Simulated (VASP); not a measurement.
# VASP inputs for BeTe (distorted CsCl)

INCAR

```
EDIFF = 1E-7
LREAL = .FALSE.
NBANDS = 11
METAGGA = R2SCAN
LWAVE = .FALSE.
NSW = 0
ENCUT = 520
SIGMA = 0.02
LCHARG = .FALSE.
ALGO = Normal
IBRION = -1
LASPH = .TRUE.
PREC = Accurate
ISMEAR = -1
ISIF = 2
NELM = 120
```

KPOINTS

```
KPOINTS created by Atomic Simulation Environment
0
Gamma
6 6 6
0 0 0
```

POSCAR

```
Be Te
 1.0000000000000000
     3.4260000000000002   -0.0092000000000000    0.0342000000000000
    -0.0092000000000000    3.3694000000000002   -0.0769000000000000
     0.0342000000000000   -0.0769000000000000    3.4289000000000001
 Be  Te
   1   1
Cartesian
  3.4075278800000004 -0.0525700000000000  3.4453643999999999
  1.7137573799999999  1.5992647900000001  1.7073142600000000
```

VASP ran with the recommended PBE PAW datasets (8 valence electrons in the cell).

What does this run give?

gap between bands v and c on the k mesh -2.62 eV (bands overlap: a metal); least direct gap on the k mesh 0.10 eV; pressure -1.5 GPa; largest force 0.13 eV/Å.

The r2SCAN single point behind this (2 atoms in its input) took 1.7 min (wall time) on one MPI rank of Intel Xeon Platinum 8488C. The command was `mpirun -np 1 vasp_std`. The host was shared, so the time is rough.
